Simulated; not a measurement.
**LaAs (rocksalt): equation of state**

Aim: the bulk modulus of LaAs (rocksalt) from energies at several volumes around the relaxed one.

Method: DFT r²SCAN, scalar-relativistic, plane waves, PAW.

1 further run of the same task is left out (set aside as unsound or not needed).

## (1) The structure to begin with

The structure is cubic, space group Fm-3m (No. 225). The conventional cell has a = 6.204 Å, b = 6.204 Å, c = 6.204 Å, α = 90.00°, β = 90.00°, γ = 90.00°. La (site symmetry m-3m) is surrounded by 6 As at 3.10 Å. As (site symmetry m-3m) has 6 La at 3.10 Å as nearest neighbours.

As a file:

```xyz
2
Lattice="0.0000 3.1020 3.1020 3.1020 0.0000 3.1020 3.1020 3.1020 0.0000" Properties=species:S:1:pos:R:3 pbc="T T T"
La    3.1020    3.1020    3.1020
As    0.0000    0.0000    0.0000
```

This cell comes from an earlier session at r²SCAN: 29.848 Å³/atom at -0.08 GPa, on a 10×10×10 mesh.

Volume factors to run: 0.980, 1.020, 0.960, 1.040, 1.070.

## (2) Scaling the volume by 0.980

Contents of input.yaml:

```yaml
crystal:
  lattice:
    - [0.0, 3.0811609922, 3.0811609922]
    - [3.0811609922, 0.0, 3.0811609922]
    - [3.0811609922, 3.0811609922, 0.0]
  atoms:
    - { symbol: La, position: [0.5, 0.5, 0.5] }
    - { symbol: As, position: [0.0, 0.0, 0.0] }
basis:
  ecutwfc: 500
  ecutrho_ratio: 4
kpoints:
  mp_grid: { grid: [10, 10, 10] }
hamiltonian:
  xc: r2scan
scf:
  occupations: { method: gaussian, width: 0.05 }
output:
  forces: true
  stress: true
  eigenvalues: true
```

Run with:

```sh
$ dft run input.yaml --threads 2 --pin off --max-ram 3072MiB --backend cpu --events-out ev --progress --plain --runs-dir out
```

The log of the run (excerpt; [...] marks lines left out):

```text
Warning: RAYON_NUM_THREADS=2 ignored (pool sized by the plan → 2); use --threads N
[...]
Pseudopotentials: kind: paw
Pseudopotential: La, paw, valence charge 11, recommended cutoff 500 eV (meta_gga), La.paw
Pseudopotential: As, paw, valence charge 15, recommended cutoff 500 eV (meta_gga), As.paw
Functional definition: r2SCAN
[...]
Crystal: 2 atoms, lattice volume = 58.502 Å³
Basis set: ecut = 500 eV, 1459 PW (Γ), exchange–correlation on 128×128×128 points (64 copies of the dense FFT grid, shifted against one another)
Bands: 17, of which v1, the nominal top of the filled ones, is band 13 counted from 1 (12 counted from 0)
Symmetry: 48 space group operations
Space group: Fm-3m (ITA 225), of the structure as read, at distance tolerance 3.9e-5 Å
k-points: 47 of 1000
[...]
SCF iter   1: F=—  HF=-11132.916774 eV  |F-HF|=—  |Δ(HF+E_count)|=         —  Δρ=9.52e-3  dr2=1.19e-1  dr2_τ=6.82e-3  ethr=1.77e-3  ⟨swp⟩=4.1  Hψ=3342  notcnv=0
[...]
SCF iter   6: F=-11132.928494 eV  HF=-11132.928494 eV  |F-HF|=4.13e-9  |Δ(HF+E_count)|=   9.79e-7  Δρ=7.30e-6  dr2=4.59e-8  dr2_τ=2.31e-9  ethr=3.85e-10  ⟨swp⟩=5.4  Hψ=4612  notcnv=0
[...]
SCF converged after 6 iterations
Free energy (F): -11132.928494 eV
[...]
E sigma→0 (E₀):  -11132.928419 eV
Entropy (-TS):   -0.000149 eV (-0.075 meV/atom)
Fermi energy:    9.931999 eV
[...]
--- Forces (eV/Å), atoms counted from 1 ---
  atom   1  La     0.00000000    -0.00000000    -0.00000000
  atom   2  As    -0.00000000     0.00000000     0.00000000
[...]
--- Stress (GPa, compression-positive) ---
        1.371490       0.000000      -0.000000
        0.000000       1.371490      -0.000000
        0.000000      -0.000000       1.371490
  P = ⅓ Tr σ = 1.3715 GPa (13.715 kbar)
--- Band table (eV; the first three rows and the last of 47) ---
  k-point 0: bands = ["-24.6777", "-24.6777", "-24.6657", "-24.6657", "-24.6657", "-23.3126", "-6.4389", "-6.4389", "-6.4389", "-0.4117", "9.9142", "9.9142", "9.9142", "11.7620", "11.7620", "11.7620", "12.5911"]
[...]
```

Wall time 1.2 s (2 threads of AMD EPYC 9R45 (Zen 5), shared host); peak memory 0.58 GiB.

This gives: volume 29.251 Å³/atom, pressure 1.37 GPa, mesh gap 0.04 eV.

## (3) Volume × 1.020

Changes to input.yaml since step 2:

```diff
@@ -2,5 +2,5 @@
   lattice:
-    - [0.0, 3.0811609922, 3.0811609922]
-    - [3.0811609922, 0.0, 3.0811609922]
-    - [3.0811609922, 3.0811609922, 0.0]
+    - [0.0, 3.1225237935, 3.1225237935]
+    - [3.1225237935, 0.0, 3.1225237935]
+    - [3.1225237935, 3.1225237935, 0.0]
   atoms:
```

Run with:

```sh
$ dft run input.yaml --threads 2 --pin off --max-ram 3072MiB --backend cpu --events-out ev --progress --plain --runs-dir out
```

The log of the run (excerpt; [...] marks lines left out):

```text
Warning: RAYON_NUM_THREADS=2 ignored (pool sized by the plan → 2); use --threads N
[...]
Pseudopotentials: kind: paw
Pseudopotential: La, paw, valence charge 11, recommended cutoff 500 eV (meta_gga), La.paw
Pseudopotential: As, paw, valence charge 15, recommended cutoff 500 eV (meta_gga), As.paw
Functional definition: r2SCAN
[...]
Crystal: 2 atoms, lattice volume = 60.890 Å³
Basis set: ecut = 500 eV, 1471 PW (Γ), exchange–correlation on 144×144×144 points (64 copies of the dense FFT grid, shifted against one another)
Bands: 17, of which v1, the nominal top of the filled ones, is band 13 counted from 1 (12 counted from 0)
Symmetry: 48 space group operations
Space group: Fm-3m (ITA 225), of the structure as read, at distance tolerance 3.9e-5 Å
k-points: 47 of 1000
[...]
SCF iter   1: F=—  HF=-11132.923929 eV  |F-HF|=—  |Δ(HF+E_count)|=         —  Δρ=9.41e-3  dr2=1.24e-1  dr2_τ=6.18e-3  ethr=1.77e-3  ⟨swp⟩=4.1  Hψ=3362  notcnv=0
[...]
SCF iter   6: F=-11132.927607 eV  HF=-11132.927607 eV  |F-HF|=1.28e-8  |Δ(HF+E_count)|=   8.24e-7  Δρ=6.43e-6  dr2=6.75e-9  dr2_τ=2.20e-9  ethr=3.85e-10  ⟨swp⟩=4.9  Hψ=4501  notcnv=0
[...]
SCF converged after 6 iterations
Free energy (F): -11132.927607 eV
[...]
E sigma→0 (E₀):  -11132.927589 eV
Entropy (-TS):   -0.000035 eV (-0.018 meV/atom)
Fermi energy:    9.472194 eV
[...]
--- Forces (eV/Å), atoms counted from 1 ---
  atom   1  La     0.00000000     0.00000000     0.00000000
  atom   2  As    -0.00000000     0.00000000    -0.00000000
[...]
--- Stress (GPa, compression-positive) ---
       -1.398291       0.000000      -0.000000
        0.000000      -1.398291      -0.000000
        0.000000      -0.000000      -1.398291
  P = ⅓ Tr σ = -1.3983 GPa (-13.983 kbar)
--- Band table (eV; the first three rows and the last of 47) ---
  k-point 0: bands = ["-25.1748", "-25.1748", "-25.1639", "-25.1639", "-25.1639", "-23.9619", "-7.0837", "-7.0837", "-7.0837", "-0.8145", "9.4096", "9.4096", "9.4096", "11.2610", "11.2610", "11.2610", "11.9941"]
[...]
```

It took 1.4 s on 2 threads of AMD EPYC 9R45 (Zen 5), shared host; peak memory 0.65 GiB.

In short: volume 30.445 Å³/atom, pressure -1.40 GPa, gap on the mesh 0.13 eV.

## (4) Volume × 0.960

Changes to input.yaml since step 3:

```diff
@@ -2,5 +2,5 @@
   lattice:
-    - [0.0, 3.1225237935, 3.1225237935]
-    - [3.1225237935, 0.0, 3.1225237935]
-    - [3.1225237935, 3.1225237935, 0.0]
+    - [0.0, 3.0600564875, 3.0600564875]
+    - [3.0600564875, 0.0, 3.0600564875]
+    - [3.0600564875, 3.0600564875, 0.0]
   atoms:
```

Run with:

```sh
$ dft run input.yaml --threads 2 --pin off --max-ram 3072MiB --backend cpu --events-out ev --progress --plain --runs-dir out
```

The log of the run (excerpt; [...] marks lines left out):

```text
Warning: RAYON_NUM_THREADS=2 ignored (pool sized by the plan → 2); use --threads N
[...]
Pseudopotentials: kind: paw
Pseudopotential: La, paw, valence charge 11, recommended cutoff 500 eV (meta_gga), La.paw
Pseudopotential: As, paw, valence charge 15, recommended cutoff 500 eV (meta_gga), As.paw
Functional definition: r2SCAN
[...]
Crystal: 2 atoms, lattice volume = 57.308 Å³
Basis set: ecut = 500 eV, 1459 PW (Γ), exchange–correlation on 128×128×128 points (64 copies of the dense FFT grid, shifted against one another)
Bands: 17, of which v1, the nominal top of the filled ones, is band 13 counted from 1 (12 counted from 0)
Symmetry: 48 space group operations
Space group: Fm-3m (ITA 225), of the structure as read, at distance tolerance 3.9e-5 Å
k-points: 47 of 1000
[...]
SCF iter   1: F=—  HF=-11132.895913 eV  |F-HF|=—  |Δ(HF+E_count)|=         —  Δρ=9.57e-3  dr2=1.16e-1  dr2_τ=7.20e-3  ethr=1.77e-3  ⟨swp⟩=4.1  Hψ=3352  notcnv=0
[...]
SCF iter   7: F=-11132.912393 eV  HF=-11132.912393 eV  |F-HF|=3.95e-8  |Δ(HF+E_count)|=   2.23e-7  Δρ=7.62e-6  dr2=4.55e-8  dr2_τ=3.21e-10  ethr=3.85e-10  ⟨swp⟩=4.7  Hψ=4392  notcnv=0
[...]
SCF converged after 7 iterations
Free energy (F): -11132.912393 eV
[...]
E sigma→0 (E₀):  -11132.912309 eV
Entropy (-TS):   -0.000168 eV (-0.084 meV/atom)
Fermi energy:    10.174720 eV
[...]
--- Forces (eV/Å), atoms counted from 1 ---
  atom   1  La     0.00000000     0.00000000     0.00000000
  atom   2  As    -0.00000000    -0.00000000     0.00000000
[...]
--- Stress (GPa, compression-positive) ---
        2.976901      -0.000000       0.000000
       -0.000000       2.976901       0.000000
       -0.000000      -0.000000       2.976901
  P = ⅓ Tr σ = 2.9769 GPa (29.769 kbar)
--- Band table (eV; the first three rows and the last of 47) ---
  k-point 0: bands = ["-24.4167", "-24.4167", "-24.4041", "-24.4041", "-24.4041", "-22.9719", "-6.1000", "-6.1000", "-6.1000", "-0.1974", "10.1813", "10.1813", "10.1813", "12.0258", "12.0258", "12.0258", "12.8844"]
[...]
```

Run time: 1.3 s. Hardware: 2 threads of AMD EPYC 9R45 (Zen 5), shared host; peak memory 0.58 GiB.

Read off: volume 28.654 Å³/atom, pressure 2.98 GPa, no gap.

## (5) At 1.040 of the relaxed volume

Changes to input.yaml since step 4:

```diff
@@ -2,5 +2,5 @@
   lattice:
-    - [0.0, 3.0600564875, 3.0600564875]
-    - [3.0600564875, 0.0, 3.0600564875]
-    - [3.0600564875, 3.0600564875, 0.0]
+    - [0.0, 3.1428004902, 3.1428004902]
+    - [3.1428004902, 0.0, 3.1428004902]
+    - [3.1428004902, 3.1428004902, 0.0]
   atoms:
@@ -21 +21,5 @@
   eigenvalues: true
+  write_density: true
+  write_potential: true
+  elf: true
+  volumetric_format: npy
```

Run with:

```sh
$ dft run input.yaml --threads 2 --pin off --max-ram 3072MiB --backend cpu --events-out ev --progress --plain --runs-dir out
```

The log of the run (excerpt; [...] marks lines left out):

```text
Warning: RAYON_NUM_THREADS=2 ignored (pool sized by the plan → 2); use --threads N
[...]
Pseudopotentials: kind: paw
Pseudopotential: La, paw, valence charge 11, recommended cutoff 500 eV (meta_gga), La.paw
Pseudopotential: As, paw, valence charge 15, recommended cutoff 500 eV (meta_gga), As.paw
Functional definition: r2SCAN
[...]
Crystal: 2 atoms, lattice volume = 62.084 Å³
Basis set: ecut = 500 eV, 1591 PW (Γ), exchange–correlation on 144×144×144 points (64 copies of the dense FFT grid, shifted against one another)
Bands: 17, of which v1, the nominal top of the filled ones, is band 13 counted from 1 (12 counted from 0)
Symmetry: 48 space group operations
Space group: Fm-3m (ITA 225), of the structure as read, at distance tolerance 4.0e-5 Å
k-points: 47 of 1000
[...]
SCF iter   1: F=—  HF=-11132.912835 eV  |F-HF|=—  |Δ(HF+E_count)|=         —  Δρ=9.38e-3  dr2=1.28e-1  dr2_τ=5.95e-3  ethr=1.77e-3  ⟨swp⟩=4.1  Hψ=3339  notcnv=0
[...]
SCF iter   6: F=-11132.912679 eV  HF=-11132.912679 eV  |F-HF|=1.01e-8  |Δ(HF+E_count)|=   7.61e-7  Δρ=7.08e-6  dr2=1.04e-8  dr2_τ=2.29e-9  ethr=3.85e-10  ⟨swp⟩=8.7  Hψ=6507  notcnv=0
[...]
SCF converged after 6 iterations
Free energy (F): -11132.912679 eV
[...]
E sigma→0 (E₀):  -11132.912674 eV
Entropy (-TS):   -0.000011 eV (-0.005 meV/atom)
Fermi energy:    9.254219 eV
[...]
--- Forces (eV/Å), atoms counted from 1 ---
  atom   1  La     0.00000000    -0.00000000     0.00000000
  atom   2  As    -0.00000000     0.00000000     0.00000000
[...]
--- Stress (GPa, compression-positive) ---
       -2.588569      -0.000000       0.000000
        0.000000      -2.588569       0.000000
       -0.000000      -0.000000      -2.588569
  P = ⅓ Tr σ = -2.5886 GPa (-25.886 kbar)
--- Band table (eV; the first three rows and the last of 47) ---
  k-point 0: bands = ["-25.4119", "-25.4119", "-25.4016", "-25.4016", "-25.4016", "-24.2714", "-7.3905", "-7.3905", "-7.3905", "-1.0043", "9.1709", "9.1709", "9.1709", "11.0227", "11.0227", "11.0227", "11.6944"]
[...]
```

It took 1.7 s on 2 threads of AMD EPYC 9R45 (Zen 5), shared host; peak memory 0.65 GiB.

This gives: volume 31.042 Å³/atom, pressure -2.59 GPa, mesh gap 0.17 eV.

Axes a, b and c in the maps are those of this run's conventional cell (a, b, c = 6.286, 6.286, 6.286 Å).

Density in a lattice plane of the grid's cell (edges 6.29 and 6.29 Å, at 0.000 of the third edge), which holds La and As.

Values in e/Å³, 12 rows by 12 columns:
```
 6.09  1.54  0.34  0.15  0.43  1.44  1.61  1.44  0.43  0.15  0.34  1.54
 0.47  0.34  0.16  0.08  0.12  0.43  0.71  0.43  0.12  0.08  0.16  0.34
 0.20  0.15  0.08  0.06  0.08  0.15  0.20  0.15  0.08  0.05  0.08  0.15
 0.71  0.43  0.12  0.08  0.16  0.34  0.47  0.34  0.16  0.08  0.12  0.43
 1.61  1.44  0.43  0.15  0.34  1.54  6.09  1.54  0.34  0.15  0.43  1.44
 1.32  1.61  0.71  0.20  0.47  6.09 33.91  6.09  0.47  0.20  0.71  1.61
 1.61  1.44  0.43  0.15  0.34  1.54  6.09  1.54  0.34  0.15  0.43  1.44
 0.71  0.43  0.12  0.08  0.16  0.34  0.47  0.34  0.16  0.08  0.12  0.43
 0.20  0.15  0.08  0.05  0.08  0.15  0.20  0.15  0.08  0.06  0.08  0.15
 0.47  0.34  0.16  0.08  0.12  0.43  0.71  0.43  0.12  0.08  0.16  0.34
 6.09  1.54  0.34  0.15  0.43  1.44  1.61  1.44  0.43  0.15  0.34  1.54
33.91  6.09  0.47  0.20  0.71  1.61  1.32  1.61  0.71  0.20  0.47  6.09
```
Columns run along the first of these edges and rows up along the second, over one cell in 12 and 12 even steps from the bottom left corner. Atoms in the plane (fractional): La at (0.00, 0.50), La at (0.50, 0.00), As at (0.00, 0.00), As at (0.50, 0.50).

ELF in the same plane.

Ten even steps from ' ' (0.01) to '@' (0.85):
```
::--++##%%**::--##@@%%==::==%%@@##--::**%%##++--
++**##%%%%**::..++@@@@@@%%@@@@@@++..::**%%%%##**
%%%%%%%%%%++::  ..++%%@@@@@@%%++..  ::++%%%%%%%%
########++--..    ..::======::..    ..--++######
::::::::....  ....::::::::::::::..........::::::
====::..    ..--++##############++--..    ..::==
@@@@%%++..  ::++%%%%%%%%%%%%%%%%%%++::  ..++%%@@
%%@@@@@@++..::**%%%%##**++**##%%%%**::..++@@@@@@
::==%%@@##--::**%%##++--::--++##%%**::--##@@%%==
  ..**@@%%--::**%%##==::--::==##%%**::--%%@@**..
::==%%@@##--::**%%##++--::--++##%%**::--##@@%%==
%%@@@@@@++..::**%%%%##**++**##%%%%**::..++@@@@@@
@@@@%%++..  ::++%%%%%%%%%%%%%%%%%%++::  ..++%%@@
====::..    ..--++##############++--..    ..::==
::::::::..........::::::::::::::....  ....::::::
########++--..    ..::======::..    ..--++######
%%%%%%%%%%++::  ..++%%@@@@@@%%++..  ::++%%%%%%%%
++**##%%%%**::..++@@@@@@%%@@@@@@++..::**%%%%##**
::--++##%%**::--##@@%%==::==%%@@##--::**%%##++--
--::==##%%**::--%%@@**..  ..**@@%%--::**%%##==::
```
Columns run along the first of these edges and rows up along the second, over one cell in 24 and 20 even steps from the bottom left corner. Atoms in the plane (fractional): La at (0.00, 0.50), La at (0.50, 0.00), As at (0.00, 0.00), As at (0.50, 0.50).

Both are smooth fields of the valence electrons: close to the nuclei they are not physical.

Outside the cores ELF peaks at 0.75 beside As, off the lines to its neighbours, 1.3 Å from As.

## (6) At 1.070 of the relaxed volume

Contents of input.yaml:

```yaml
crystal:
  lattice:
    - [0.0, 3.172733725, 3.172733725]
    - [3.172733725, 0.0, 3.172733725]
    - [3.172733725, 3.172733725, 0.0]
  atoms:
    - { symbol: La, position: [0.5, 0.5, 0.5] }
    - { symbol: As, position: [0.0, 0.0, 0.0] }
basis:
  ecutwfc: 500
  ecutrho_ratio: 4
kpoints:
  mp_grid: { grid: [10, 10, 10] }
hamiltonian:
  xc: r2scan
scf:
  occupations: { method: gaussian, width: 0.05 }
output:
  forces: true
  stress: true
  eigenvalues: true
```

Run with:

```sh
$ dft run input.yaml --threads 2 --pin off --max-ram 3072MiB --backend cpu --events-out ev --progress --plain --runs-dir out
```

The log of the run (excerpt; [...] marks lines left out):

```text
Warning: RAYON_NUM_THREADS=2 ignored (pool sized by the plan → 2); use --threads N
[...]
Pseudopotentials: kind: paw
Pseudopotential: La, paw, valence charge 11, recommended cutoff 500 eV (meta_gga), La.paw
Pseudopotential: As, paw, valence charge 15, recommended cutoff 500 eV (meta_gga), As.paw
Functional definition: r2SCAN
[...]
Crystal: 2 atoms, lattice volume = 63.875 Å³
Basis set: ecut = 500 eV, 1639 PW (Γ), exchange–correlation on 144×144×144 points (64 copies of the dense FFT grid, shifted against one another)
Bands: 17, of which v1, the nominal top of the filled ones, is band 13 counted from 1 (12 counted from 0)
Symmetry: 48 space group operations
Space group: Fm-3m (ITA 225), of the structure as read, at distance tolerance 4.0e-5 Å
k-points: 47 of 1000
[...]
SCF iter   1: F=—  HF=-11132.880371 eV  |F-HF|=—  |Δ(HF+E_count)|=         —  Δρ=9.36e-3  dr2=1.34e-1  dr2_τ=5.67e-3  ethr=1.77e-3  ⟨swp⟩=4.1  Hψ=3331  notcnv=0
[...]
SCF iter   6: F=-11132.874730 eV  HF=-11132.874730 eV  |F-HF|=6.58e-9  |Δ(HF+E_count)|=   7.00e-7  Δρ=9.83e-6  dr2=3.92e-8  dr2_τ=2.74e-9  ethr=3.85e-10  ⟨swp⟩=5.1  Hψ=4612  notcnv=0
[...]
SCF converged after 6 iterations
Free energy (F): -11132.874730 eV
[...]
E sigma→0 (E₀):  -11132.874730 eV
Entropy (-TS):   -0.000001 eV (-0.001 meV/atom)
Fermi energy:    8.941207 eV
[...]
--- Forces (eV/Å), atoms counted from 1 ---
  atom   1  La     0.00000000    -0.00000000    -0.00000000
  atom   2  As    -0.00000000     0.00000000     0.00000000
[...]
--- Stress (GPa, compression-positive) ---
       -4.161531      -0.000000       0.000000
        0.000000      -4.161531       0.000000
        0.000000       0.000000      -4.161531
  P = ⅓ Tr σ = -4.1615 GPa (-41.615 kbar)
--- Band table (eV; the first three rows and the last of 47) ---
  k-point 0: bands = ["-25.7536", "-25.7536", "-25.7440", "-25.7440", "-25.7440", "-24.7175", "-7.8324", "-7.8324", "-7.8324", "-1.2755", "8.8290", "8.8290", "8.8290", "10.6797", "10.6797", "10.6797", "11.2619"]
[...]
```

Wall time 1.4 s (2 threads of AMD EPYC 9R45 (Zen 5), shared host); peak memory 0.62 GiB.

This gives: volume 31.937 Å³/atom, pressure -4.16 GPa, mesh gap 0.22 eV.

## (7) Energy and pressure against volume

Energies have the smearing extrapolated to zero and count from the lowest point.

| volume (Å³/atom) | energy (meV/atom) | pressure (GPa) | gap (eV) |
| --- | --- | --- | --- |
| 28.654 | 10.43 | 2.98 | metal |
| 29.251 | 2.37 | 1.37 | 0.04 |
| 29.848 | 0.00 | -0.08 | 0.08 |
| 30.445 | 2.79 | -1.40 | 0.13 |
| 31.042 | 10.24 | -2.59 | 0.17 |
| 31.937 | 29.21 | -4.16 | 0.22 |

volume (Å³/atom), energy (meV/atom) and a bar:
```
    28.65       10.4 ###########
    29.25        2.4 ##
    29.85        0.0 
    30.45        2.8 ###
    31.04       10.2 ###########
    31.94       29.2 ##############################
```

## (8) Summary of results

```
          quantity           value
                V0  29.814 Å³/atom
                B0          69 GPa
               B0′             4.0
scatter of the fit  0.002 meV/atom
```

What this shows: The fitted minimum lies at 29.81 Å³/atom, and the bulk modulus is 69 GPa. One per cent of compression takes about 0.69 GPa. These are values at 0 K without zero-point motion.
